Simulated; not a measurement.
## Polymorphs of Al₂BN₃

These are results of DFT PBE, scalar-relativistic, plane waves, PAW, not measurements. All cells share a 420 eV cutoff and Γ-centred k meshes spaced at most about 0.3 Å⁻¹ (about 0.25 or finer for metals, 2π included). No spin polarisation.

The zero of energy is the elements' standard structures at the same level (N₂ as a molecule); no fitted shifts are applied.

Temperature and zero-point effects are left out. Larger cells and other orderings weren't all tried, so the list isn't exhaustive. Weakly bound directions are ill-defined at this level, which has no dispersion term (P-4m2), and this can change margins and order among such cells. Kohn–Sham gaps at this level usually fall short of measured ones.

Invented guesses were relaxed alike, and ends that match in structure were merged. ΔE counts from the first row. Coordination counts N atoms around Al and B (those within 1.25 times the shortest such distance or 1.15 times the sum of covalent radii; a plus sign parts nearer from farther groups; the shortest distance is added where it is long for a bond). The ends were matched against large subsets of the Crystallography Open Database and the Materials Project, so a missing match doesn't prove that a structure is unreported.

| # | reached from | type and space group | atoms | Å³/atom | coordination | ΔE (meV/atom) | gap on mesh (eV) | in databases |
| --- | --- | --- | --- | --- | --- | --- | --- | --- |
| 1 | B/Al ordered on a cell of BN | Cm (No. 8) | 6 | 9.7 | Al 4, B 3 | 0 | 2.85 | no match |
| 2 | Al and B ordered on zinc blende sites | I-4m2 (No. 119) | 6 | 9.0 | Al 4, B 4 | 84 | 2.99 | no match |
| 3 | Al and B ordered on wurtzite sites | P6_3mc (No. 186) | 12 | 9.2 | Al 4, B 1+3 | 99 | 4.32 | no match |
| 4 | Al and B ordered on zinc blende sites | P3m1 (No. 156) | 6 | 9.1 | Al 4, B 1+3 | 105 | 3.10 | no match |
| 5 | B/Al ordered on a cell of BN | P6_3/mmc (No. 194) | 12 | 9.0 | Al 3+1, B 3+2 | 501 | 1.83 | no match |
| 6 | Er2Mg3Ru type (P4/mmm) | P4/mmm (No. 123) | 6 | 9.9 | Al 1+4, B 2 | 886 | 0.00 | no match |
| 7 | Mn3CoAs2 type (P-4m2) | P-4m2 (No. 115) | 6 | 11.7 | Al 4+1, B 4 from 1.9 Å | 1051 | 0.00 | no match |
| 8 | CeZn2Ni3 type (P6/mmm) | P6/mmm (No. 191) | 6 | 10.1 | Al 6, B 12 from 2.9 Å | 1871 | 0.00 | no match |
| 9 | random cell | R-3m (No. 166) | 6 | 11.9 | Al 3, B 6 from 2.5 Å | 2272 | 0.00 | no match |
| 10 | CsCu3S2 type (P-3m1) | P-3m1 (No. 164) | 6 | 10.7 | Al 3, B 12 from 3.1 Å | 2425 | 0.00 | no match |
| 11 | random cell | P4/mmm (No. 123) | 6 | 11.6 | Al 1, B 8+8 from 3.5 Å | 3128 | 0.00 | no match |

The lowest: Space group Cm (No. 8), monoclinic, a = 5.071 Å, b = 8.665 Å, c = 3.113 Å, β = 121.6°. Al has 4 N at 1.85–1.97 Å; B has 1 N at 1.42 Å and 2 N at 1.53 Å; N on a site of symmetry 1 is surrounded by 1 B at 1.53 Å and 3 Al at 1.90–1.97 Å; N on a site of symmetry m is surrounded by 1 B at 1.42 Å and 2 Al at 1.85 Å. Its energy over the elements is −1.100 eV/atom. Whether it is stable depends on the other phases of the system, which aren't compared here. An observed structure of this formula, if there is one, may be missing.

```cif
data_structure
_symmetry_space_group_name_H-M 'P 1'
_symmetry_Int_Tables_number 1
_cell_length_a 5.0199
_cell_length_b 5.0199
_cell_length_c 3.1129
_cell_angle_alpha 105.357
_cell_angle_beta 105.357
_cell_angle_gamma 119.322
_cell_volume 58.24
loop_
_atom_site_label
_atom_site_type_symbol
_atom_site_fract_x
_atom_site_fract_y
_atom_site_fract_z
_atom_site_occupancy
Al1 Al 0.62120 0.95135 0.85845 1
Al2 Al 0.95135 0.62120 0.85845 1
B1 B 0.34066 0.34066 0.04331 1
N1 N 0.36900 0.66992 0.12014 1
N2 N 0.05057 0.05057 0.00760 1
N3 N 0.66992 0.36900 0.12014 1
```

The second: Space group I-4m2 (No. 119), tetragonal, a = 2.908 Å, c = 12.762 Å. Around Al lie 4 N at 1.86–1.87 Å; B has 4 N at 1.69 Å; N on a site of symmetry 2mm is surrounded by 2 B at 1.69 Å and 2 Al at 1.87 Å; N on a site of symmetry -4m2 is surrounded by 4 Al at 1.86 Å. Counting N atoms around Al and B, the first has Al 4, B 3 and the second has Al 4, B 4. Cells relaxed within their symmetry can be saddle points. Some candidate types were left out of the draw beforehand, so a known form may be missing.
